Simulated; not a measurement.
**Si(111) with Li: bands and core levels**

Aim: core-level components, unfolded bands and work function of Si(111) with Li.

Calculated with an electronic-structure code; DFT, PBE, plane-wave PAW, default files, scalar-relativistic.

Report form: the programs' logs are mostly left out.

### 1. The structure

The cell holds 32 atoms: 4 Li, 24 Si and 4 H. Cell: a = 7.679 Å, b = 7.679 Å, c = 24.854 Å, α = 90.0°, β = 90.0°, γ = 60.0°. It derives from Si. How the cell was made: terminated face; group: Li; share of top atoms: 1; rest: H; oxygen in back bonds: 0; lower face: H. Regions: ad, 4 atoms (4 Li); L1, 4 atoms (4 Si); L2, 4 atoms (4 Si); L3, 4 atoms (4 Si); mid, 4 atoms (4 Si); rest, 12 atoms (8 Si and 4 H). Vacuum lies along c.

### 2. Relaxation

The cut or typed positions aren't at rest, and spectra shift with geometry, so the relaxation comes first. 12 atoms are held to stand for the bulk. A dipole correction cancels the field between unlike faces.

File input.yaml:

```yaml
crystal:
  lattice:
    - [7.6791796437, 0.0, 0.0]
    - [3.8395898218, 6.6503646517, 0.0]
    - [0.0, 0.0, 24.8537769138]
  atoms:
    - { symbol: Li, position: [0.0, 0.0, 0.718352666] }
    - { symbol: Li, position: [0.5, 0.0, 0.718352666] }
    - { symbol: Li, position: [0.0, 0.5, 0.718352666] }
    - { symbol: Li, position: [0.5, 0.5, 0.718352666] }
    - { symbol: Si, position: [0.0, 0.0, 0.624201986] }
    - { symbol: Si, position: [0.5, 0.0, 0.624201986] }
    - { symbol: Si, position: [0.0, 0.5, 0.624201986] }
    - { symbol: Si, position: [0.5, 0.5, 0.624201986] }
[... 20 atom lines left out ...]
    - { symbol: H, position: [0.0, 0.0, 0.281647334] }
    - { symbol: H, position: [0.5, 0.0, 0.281647334] }
    - { symbol: H, position: [0.0, 0.5, 0.281647334] }
    - { symbol: H, position: [0.5, 0.5, 0.281647334] }
kpoints:
  mp_grid: { grid: [3, 3, 1] }
scf:
  occupations: { method: fermi_dirac, width: 0.02 }
  n_extra_bands: 23
hamiltonian:
  xc: pbe
  pseudopotentials: { kind: paw }
output:
  forces: true
  write_potential: true
  volumetric_format: []
efield:
  axis: 3
  dipole_correction: true
relax:
  f_tol: 0.03
  max_steps: 70
  constraints: [{ sites: [20, 21, 22, 23, 24, 25, 26, 27, 28, 29, 30, 31] }]
```

Launch:

```
dft run input.yaml --threads 4 --pin off --max-ram 11264MiB --backend cpu --events-out ev --progress --plain --runs-dir out
```

The job ended after 30 s (4 threads of Arm Neoverse V2, shared host; peak memory 1.8 GiB; 1.9 min of CPU time).

Step by step:

| step | energy less that of the first step (eV) | largest force component (eV/Å) |
| --- | --- | --- |
| 1 | 0.0000 | 0.7565 |
| 2 | -0.2559 | 0.1732 |
| 3 | -0.2692 | 0.0464 |
| 4 | -0.2692 | 0.0546 |
| 5 | -0.2701 | 0.0070 |

The run keeps the 24 symmetry operations that it works with, so distortions that break them were not tested.

The atoms that moved most (Å):

| atom | dx | dy | dz | length |
| --- | --- | --- | --- | --- |
| Li1 | 0.000 | 0.000 | 0.209 | 0.209 |
| Li2 | 0.000 | 0.000 | 0.209 | 0.209 |
| Li3 | 0.000 | 0.000 | 0.209 | 0.209 |
| Li4 | 0.000 | 0.000 | 0.209 | 0.209 |
| Si12 | 0.000 | 0.000 | 0.047 | 0.047 |
| Si11 | 0.000 | 0.000 | 0.047 | 0.047 |
| Si10 | 0.000 | 0.000 | 0.047 | 0.047 |
| Si9 | 0.000 | 0.000 | 0.047 | 0.047 |

This step gave:

| Property | Result |
| --- | --- |
| free energy | -16137.2959 eV |
| energy at zero smearing | -16137.2931 eV |
| smearing term TS | 0.005611 eV |
| Fermi energy | 0.4566 eV |
| symmetry operations | 24 |
| gap on the k-mesh | 0.08311 eV |
| ionisation potential, upper face | 2.679 eV |
| upper vacuum level less the lowest empty level (Kohn–Sham affinity) | 2.596 eV |
| ionisation potential, lower face | 4.603 eV |

The relaxation ends 8.4 meV an atom lower, with a largest force component of 0.0070 eV/Å on the free atoms.

### 3. Layer-resolved bands, DOS and potential

This is the main run. States are solved along the surface zone's path and weighed by where they lie along the normal, since photoemission sees the top layers. The cell holds 4 small cells, so the bands are unfolded.

File input.yaml:

```yaml
crystal:
  lattice:
    - [7.6791796437, 0.0, 0.0]
    - [3.8395898218, 6.6503646517, 0.0]
    - [0.0, 0.0, 24.8537769138]
  atoms:
    - { symbol: Li, position: [0.0, 0.0, 0.7267663595] }
    - { symbol: Li, position: [0.5, 0.0, 0.7267663595] }
    - { symbol: Li, position: [0.0, 0.5, 0.7267663595] }
    - { symbol: Li, position: [0.5, 0.5, 0.7267663595] }
    - { symbol: Si, position: [0.0, 0.0, 0.6248350203] }
    - { symbol: Si, position: [0.5, 0.0, 0.6248350203] }
    - { symbol: Si, position: [0.0, 0.5, 0.6248350203] }
    - { symbol: Si, position: [0.5, 0.5, 0.6248350203] }
[... 20 atom lines left out ...]
    - { symbol: H, position: [0.0, 0.0, 0.281647334] }
    - { symbol: H, position: [0.5, 0.0, 0.281647334] }
    - { symbol: H, position: [0.0, 0.5, 0.281647334] }
    - { symbol: H, position: [0.5, 0.5, 0.281647334] }
kpoints:
  mp_grid: { grid: [3, 3, 1] }
scf:
  occupations: { method: fermi_dirac, width: 0.02 }
  n_extra_bands: 37
hamiltonian:
  xc: pbe
  pseudopotentials: { kind: paw }
output:
  forces: true
  write_potential: true
  volumetric_format: []
  dos:
    projected:
      site_lists:
        adsorbate: [0, 1, 2, 3]
        layer_1: [4, 5, 6, 7]
        layer_2: [8, 9, 10, 11]
        layer_3: [12, 13, 14, 15]
        middle: [16, 17, 18, 19]
        other_layers: [20, 21, 22, 23, 24, 25, 26, 27, 28, 29, 30, 31]
    de: 0.05
    e_range: [-30, 12]
    method: { smearing: { sigma: 0.12, scheme: gaussian } }
  eigenstates:
    kpoints:
      - [0.33333333, -0.33333333, 0.0]
      - [0.25, -0.375, 0.0]
      - [0.16666667, -0.41666667, 0.0]
      - [0.08333333, -0.45833333, 0.0]
      - [0.0, 0.5, 0.0]
      - [-0.08333333, 0.45833333, 0.0]
      # [... 29 more points ...]
      - [0.25, 0.5, 0.0]
      - [0.29166667, -0.41666667, 0.0]
    e_range: [-8.0, 6.0]
    unfold:
      supercell_matrix: [[2, 0, 0], [0, 2, 0], [0, 0, 1]]
      layers:
        axis: 3
        edges: [0.120706, 0.391665, 0.391765, 0.609588, 0.609688, 0.887705]
efield:
  axis: 3
  dipole_correction: true
```

Elapsed: 3 min, on 4 threads; peak memory 4.6 GiB.

This step gave:

```
smearing term TS                                                    : 0.005613 eV
Fermi energy                                                        : 0.4648 eV
gap on the k-mesh                                                   : 0.08307 eV
zero of energy                                                      : valence-band maximum
share of occupied states in no projected shell                      : 0.0123 of the occupied states in the window
ionisation potential, upper face                                    : 2.680 eV
upper vacuum level less the lowest empty level (Kohn–Sham affinity) : 2.597 eV
```

A(k,E), total over k along the path and E. Zero: valence-band maximum.

Ten even steps from '0' (0.06 eV⁻¹) to '9' (5.39 eV⁻¹), each cell a mean:
```
454444467789999533432112235434
754334467887666654333321245457
134332212246565543445455665431
420000000001321013333455431124
122000000000000000123333211221
000221000000000000001233221000
000001222234543222221100000000
000111111257885431110000000000
222212235677777655543322222222
000000145566456643333333200000
112223554431002444444333332111
432125534411111343234555433344
112454234321212233211223454311
334543442000000013322211124433
555333310000000001322122223455
332112101100000010121111111223
000011222222222222212000000000
000222100000000000121100000000
012221000000000000002210000000
443212222222222222221234444444
321210000000000000001222222223
122000000000000000000011111111
```
Columns: k along the path (Å⁻¹) from 0 to 2.58; rows upwards: E (eV) from -7.65 to 3.53.

A(k,E), top over k along the path and E. Zero: valence-band maximum.

Ten even steps from '0' (0.01 eV⁻¹) to '9' (1.83 eV⁻¹), each cell a mean:
```
787765444455454223443111123357
544432345444544444333432344455
245322111234443333334467887742
951000000000000001123445432259
355200000000000000011122224553
002553110000000000113566653100
000024554444554444554211100000
111122211245664332211111111111
433333346664345666554433333334
000000133455555432222222100000
001112332210001222222222221100
221013222211111121111222221122
001232112111111122100111132100
012321220000000001111100002210
331000100000000000110000000123
000001000000000000010000000000
000011111111111111111000000000
000111000000000000011100000000
001110000000000000001110000000
221100000000000000000122222222
321000000000000000000011111123
221000000000000000000000111222
```
Columns: k along the path (Å⁻¹) from 0 to 2.58; rows upwards: E (eV) from -7.65 to 3.53.

A(k,E), middle over k along the path and E. Zero: valence-band maximum.

Ten even steps from '_' (0.03 eV⁻¹) to '@' (2.68 eV⁻¹), each cell a mean:
```
..::::::--::--++**##%%@@@@@@@@++::::::::........::--++==::..
**++------====++**####********++----::::::......::--++--++**
..::------::::......--============----============++----::..
....__________________..--::____..----::----======--..__....
____________________________________..::--------::__________
__________________________________________........__________
____________........::--++==::::........____________________
________....______::++######++----....______________________
..............::==++**##%%%%**++========--::::::::..........
____________..==++++**++--==****==--::::--------::__________
....::::::--++++======..____::--==++====----::::----::::....
**++::..--++++----==..........----::--==********++--====++**
..::--++++==::--==--..........::==--::....::--==++**++--....
::--==++++--====::______________..--::::::::::..::--++==--::
======--::::--::__________________..--::............::======
----::..__::::______________________..::..____________..----
________::::::::..................::::..::__________________
______::::::..______________________..::....________________
__..--::::..____________________________::::::______________
++==--::..::::....::::::::::::::::..::::..::==++++++++++++++
--::::::::______________________________..::::::::::::::::--
..::::______________________________________................
```
Columns: k along the path (Å⁻¹) from 0 to 2.58; rows upwards: E (eV) from -7.65 to 3.53.

A(k,E), bottom over k along the path and E. Zero: valence-band maximum.

Values in eV⁻¹, 12 rows by 16 columns, each cell a mean:
```
0.62 0.48 0.50 0.69 1.10 1.27 1.30 1.23 0.71 0.40 0.37 0.26 0.27 0.58 0.65 0.60
0.22 0.31 0.26 0.21 0.23 0.45 0.73 0.68 0.57 0.59 0.59 0.68 0.72 0.66 0.30 0.21
0.05 0.04 0.03 0.04 0.05 0.07 0.14 0.10 0.07 0.18 0.33 0.39 0.41 0.17 0.06 0.05
0.02 0.02 0.03 0.05 0.09 0.21 0.50 0.38 0.16 0.08 0.06 0.07 0.07 0.04 0.02 0.02
0.03 0.04 0.07 0.12 0.39 0.93 1.26 1.17 0.71 0.41 0.25 0.15 0.13 0.08 0.05 0.03
0.10 0.19 0.26 0.58 0.77 0.73 0.25 0.44 0.74 0.65 0.64 0.60 0.57 0.34 0.15 0.09
0.37 0.37 0.72 0.68 0.76 0.37 0.27 0.28 0.58 0.59 0.42 0.52 0.58 0.72 0.51 0.38
0.94 1.03 0.78 0.73 0.28 0.07 0.06 0.06 0.11 0.51 0.54 0.37 0.35 0.49 0.90 0.93
0.71 0.54 0.41 0.26 0.29 0.29 0.27 0.27 0.29 0.28 0.43 0.55 0.56 0.54 0.56 0.71
0.07 0.12 0.28 0.27 0.12 0.11 0.12 0.12 0.11 0.19 0.30 0.16 0.06 0.06 0.06 0.07
0.38 0.39 0.37 0.41 0.41 0.40 0.39 0.39 0.40 0.41 0.40 0.37 0.37 0.37 0.38 0.38
0.13 0.28 0.19 0.05 0.04 0.04 0.05 0.05 0.04 0.04 0.10 0.33 0.38 0.35 0.22 0.12
```
Columns: k along the path (Å⁻¹) from 0 to 2.58; rows upwards: E (eV) from -7.65 to 3.53.

Peaks of A(k,E) at the labelled points: for each region the eleven nearest the zero at most, each over 6 % of that point's highest, less those above the energy where the solved bands run out; weight and spread sum the levels within three half widths or 0.3 eV, so near peaks share levels. Peaks of the spectral function, the first 40 of 111 rows:

| point | weight on | E (eV) | A (1/eV) | weight near the peak | rms spread of levels (eV) |
| --- | --- | --- | --- | --- | --- |
| K | total | -7.17 | 2.405 | 1 | 0 |
| K | total | -6.59 | 4.333 | 2 | 0.018 |
| K | total | -4.27 | 2.868 | 3 | 0.184 |
| K | total | -3.91 | 4.193 | 3 | 0.184 |
| K | total | -3.37 | 2.583 | 1 | 0 |
| K | total | -2.27 | 4.25 | 2 | 0.024 |
| K | total | -0.69 | 2.213 | 1 | 0 |
| K | total | 1.73 | 4.031 | 2 | 0.045 |
| K | total | 2.87 | 5.821 | 3 | 0.059 |
| K | total | 3.43 | 2.629 | 1 | 0 |
| K | top | -7.17 | 1.207 | 0.55 | 0 |
| K | top | -6.57 | 0.676 | 0.284 | 0.003 |
| K | top | -3.85 | 0.987 | 0.481 | 0.084 |
| K | top | -2.27 | 0.709 | 0.326 | 0.02 |
| K | top | -0.69 | 1.267 | 0.584 | 0 |
| K | top | 1.73 | 3.02 | 1.528 | 0.045 |
| K | top | 2.89 | 1.539 | 0.741 | 0.064 |
| K | top | 3.43 | 2.162 | 0.95 | 0 |
| K | middle | -7.17 | 1.12 | 0.448 | 0 |
| K | middle | -6.57 | 2.646 | 1.233 | 0.018 |
| K | middle | -4.29 | 1.645 | 1.352 | 0.207 |
| K | middle | -3.87 | 1.606 | 1.352 | 0.207 |
| K | middle | -3.37 | 1.058 | 0.398 | 0 |
| K | middle | -2.27 | 2.738 | 1.302 | 0.024 |
| K | middle | -0.69 | 0.903 | 0.405 | 0 |
| K | middle | 1.75 | 0.824 | 0.39 | 0.045 |
| K | middle | 2.87 | 2.791 | 1.458 | 0.056 |
| K | bottom | -6.59 | 1.032 | 0.482 | 0.005 |
| K | bottom | -3.97 | 1.976 | 1.165 | 0.146 |
| K | bottom | -3.37 | 1.372 | 0.582 | 0 |
| K | bottom | -2.29 | 0.819 | 0.371 | 0.02 |
| K | bottom | 1.75 | 0.192 | 0.081 | 0.044 |
| K | bottom | 2.87 | 1.496 | 0.799 | 0.059 |
| Γ | total | -4.77 | 2.18 | 1 | 0 |
| Γ | total | -2.63 | 2.243 | 1 | 0 |
| Γ | total | -1.17 | 3.187 | 3 | 0.159 |
| Γ | total | -0.85 | 5.297 | 5 | 0.292 |
| Γ | total | -0.43 | 5.474 | 6 | 0.35 |
| Γ | total | 0.03 | 6.618 | 3 | 0.039 |
| Γ | total | 1.89 | 2.779 | 2 | 0.202 |

The DOS has structure finer than the step of the table below, so its rows give means over 1 eV, whole bins alone (the curve runs from -13.3 to 3.77 eV). Peaks (eV: height): total -4.0: 27.7, -2.4: 28.4, -0.6: 25.8, 3.0: 29.7; Si 3p -4.0: 20.7, -3.0: 23.1, -2.4: 25.5, -1.9: 21.7; Si 3s -9.5: 11.3, -8.9: 11.5, -8.1: 9.12, -6.4: 9.98; Li 2s -0.6: 4.86, 0.4: 5.09, 0.9: 4.40, 2.2: 2.24; H 1s -6.3: 2.02, -4.7: 1.23, -4.0: 3.83, -3.2: 1.27.

* holds the states left over by the projection beside any projected weight of its own. The DOS by E, zero at the valence-band maximum; means over each step; values in states/eV/cell:

| E (eV) | total | Si 3p | Si 3s | Li 2s | H 1s | Li 2p* |
| --- | --- | --- | --- | --- | --- | --- |
| -12 | 0.142 | 0.00761 | 0.130 | 7.3e-4 | 0.00269 | 9.5e-4 |
| -11 | 3.51 | 0.658 | 2.74 | 0.0197 | 0.0717 | 0.0224 |
| -10 | 7.20 | 1.83 | 5.11 | 0.0444 | 0.174 | 0.0437 |
| -9 | 8.84 | 2.51 | 6.00 | 0.0330 | 0.249 | 0.0506 |
| -8 | 4.32 | 1.33 | 2.68 | 0.0129 | 0.263 | 0.0286 |
| -7 | 6.67 | 2.89 | 3.40 | 0.0204 | 0.306 | 0.0581 |
| -6 | 9.96 | 5.11 | 4.11 | 0.0244 | 0.592 | 0.118 |
| -5 | 4.45 | 2.34 | 1.57 | 0.0535 | 0.430 | 0.0592 |
| -4 | 8.78 | 6.86 | 0.830 | 0.0127 | 0.971 | 0.113 |
| -3 | 15.3 | 13.4 | 0.992 | 0.151 | 0.629 | 0.162 |
| -2 | 19.6 | 17.8 | 0.900 | 0.332 | 0.387 | 0.236 |
| -1 | 12.7 | 9.93 | 0.322 | 2.03 | 0.0792 | 0.302 |
| 0 | 6.45 | 4.09 | 0.287 | 1.35 | 0.0346 | 0.686 |
| 1 | 5.53 | 1.67 | 0.802 | 1.14 | 0.0223 | 1.89 |
| 2 | 11.9 | 5.44 | 2.56 | 0.783 | 0.162 | 2.99 |
| 3 | 21.5 | 9.00 | 3.02 | 0.891 | 0.402 | 8.18 |

This run's widths, added to any smearing of the DOS itself: Gaussian 0.35 eV, Lorentzian 0.2 eV. Intensity against binding energy, zero at the valence-band maximum; values in % of the maximum within 13 eV:

| binding energy (eV) | 21.2 eV | 40.8 eV | 1486.7 eV | 5950 eV |
| --- | --- | --- | --- | --- |
| -1 | 1.61 | 1.60 | 0.880 | 0.472 |
| 0 | 12.3 | 13.0 | 5.89 | 2.41 |
| 1 | 74.1 | 70.5 | 26.6 | 10.6 |
| 2 | 79.2 | 79.1 | 50.3 | 23.0 |
| 3 | 75.5 | 70.7 | 48.5 | 25.4 |
| 4 | 73.6 | 40.3 | 37.0 | 23.5 |
| 5 | 30.5 | 25.9 | 32.2 | 28.0 |
| 6 | 31.7 | 31.5 | 45.9 | 41.5 |
| 7 | 28.8 | 31.6 | 53.3 | 50.6 |
| 8 | 29.5 | 30.0 | 55.9 | 54.8 |
| 9 | 37.8 | 48.2 | 93.2 | 92.0 |
| 10 | 21.2 | 27.8 | 56.7 | 56.6 |
| 11 | 7.32 | 12.6 | 29.6 | 30.3 |
| 12 | - | 1.46 | 3.23 | 3.27 |
| 13 | - | 0.514 | 0.968 | 0.945 |

Maxima picked by a test of local sharpness, so broad peaks and shoulders can be missing; peaks within 0.45 eV of a curve's cut are left out. Valence peaks, by row, the first 40 of 50 rows:

| photon energy (eV) | binding energy (eV) | height (% of the maximum within 13 eV) | main shell | its share (%) |
| --- | --- | --- | --- | --- |
| 21.2 | 10.45 | 21.83 | Si 3s | 56.75 |
| 21.2 | 9.554 | 36.52 | Si 3s | 54.25 |
| 21.2 | 8.904 | 40.72 | Si 3s | 48.91 |
| 21.2 | 8.104 | 33.36 | Si 3s | 38.02 |
| 21.2 | 7.104 | 30.83 | Si 3s | 36.88 |
| 21.2 | 6.404 | 65.72 | H 1s | 39.95 |
| 21.2 | 5.754 | 31.68 | Si 3p | 41.96 |
| 21.2 | 4.754 | 39.51 | H 1s | 46.27 |
| 21.2 | 4.054 | 75.83 | H 1s | 57.32 |
| 21.2 | 3.104 | 79.98 | Si 3p | 64.48 |
| 21.2 | 2.154 | 81.66 | Si 3p | 71.57 |
| 21.2 | 0.7038 | 100 | Li 2s | 49.56 |
| 40.8 | 10.5 | 28.5 | Si 3s | 78.36 |
| 40.8 | 9.554 | 47.49 | Si 3s | 75.64 |
| 40.8 | 8.904 | 51.85 | Si 3s | 73.51 |
| 40.8 | 8.154 | 34.61 | Si 3s | 69.91 |
| 40.8 | 7.154 | 35.04 | Si 3s | 64.39 |
| 40.8 | 6.404 | 58.1 | Si 3s | 50.11 |
| 40.8 | 5.754 | 37 | Si 3s | 52.15 |
| 40.8 | 4.754 | 32.22 | Si 3p | 49.51 |
| 40.8 | 4.004 | 40.89 | Si 3p | 69.38 |
| 40.8 | 3.054 | 73 | Si 3p | 85.17 |
| 40.8 | 2.104 | 80.46 | Si 3p | 85.09 |
| 40.8 | 0.7038 | 100 | Si 3p | 61.49 |
| 1487 | 11.15 | 30.91 | Si 3s | 96.43 |
| 1487 | 10.5 | 63.11 | Si 3s | 94.9 |
| 1487 | 9.554 | 100 | Si 3s | 93.93 |
| 1487 | 8.904 | 99.16 | Si 3s | 93.25 |
| 1487 | 8.154 | 64.61 | Si 3s | 92.16 |
| 1487 | 7.154 | 59.09 | Si 3s | 89.18 |
| 1487 | 6.454 | 90.96 | Si 3s | 83.31 |
| 1487 | 5.754 | 51.78 | Si 3s | 83.05 |
| 1487 | 4.804 | 37.33 | Si 3s | 77.28 |
| 1487 | 4.004 | 37.61 | Si 3p | 53.39 |
| 1487 | 3.054 | 49.6 | Si 3p | 68.99 |
| 1487 | 2.254 | 53.54 | Si 3p | 73.24 |
| 1487 | 0.7038 | 36.4 | Si 3p | 76.65 |
| 5950 | 11.2 | 31.81 | Si 3s | 99.01 |
| 5950 | 10.5 | 63.87 | Si 3s | 98.53 |
| 5950 | 9.554 | 100 | Si 3s | 98.23 |

(Part 1 of 2 ends here.)

[Logs are printed without paths, hosts, clocks, repeated set-up lines and the standing remarks that a program may print on its own settings, such as how far it seeks lower states.]

[Hosts, paths, dates, database ids (printed as entryN), source tags and the programs' standing remarks are cut or masked in the printed files.]

[Maps of the electrostatic potential energy from the program leave out the sawtooth potential of an applied field or a dipole correction, so their vacuum need not be flat; work functions include it.]
